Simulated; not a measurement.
**Notes on Cs2PdC2**

```
C Cs Pd
1.0
     5.60528    0.00000    0.00000
    -2.80264    4.85431    0.00000
     0.00000    0.00000    5.20634
C Cs Pd
2 2 1
Cartesian
  0.0000 0.0000 1.9758
  0.0000 0.0000 3.2305
  -0.0003 3.2364 1.3969
  2.8029 1.6179 3.8095
  0.0000 0.0000 0.0000
```

Single point with r2SCAN, no spin polarisation. Cutoff 500 eV, PAW datasets, 5×5×5 Γ-centred k mesh, fermi-dirac filling (width 0.019 eV).

Formation energy: -0.05 eV an atom against the elements' usual phases (free molecules for gases, crystals otherwise, with no correction for O₂ or N₂), too near zero to call. Relaxing would lower it.
Stress: The pressure is 1.8 GPa (compression positive), so with the atoms held at these fractions the cell would first expand. The principal stresses 0.8, 0.8, 3.7 GPa differ, so its shape would change too.
Electronic structure: The gap is 1.79 eV, indirect (the least direct gap found is 1.88 eV).
Forces: The largest is on C2 (and as large on other atoms): 0.14 eV/Å, components (0.00, 0.00, 0.14). It makes 180° with the line to a nearest neighbour, C1 at 1.25 Å, pointing away from it.

Origin: a known structure type with other elements, at an estimated volume, so it need not be a known compound. Caveats: the mesh misses a band edge that the path finds.

Run time: the run behind this (5 atoms in its input) took 44 s of wall time on one thread (processor not recorded). The program was a development build.
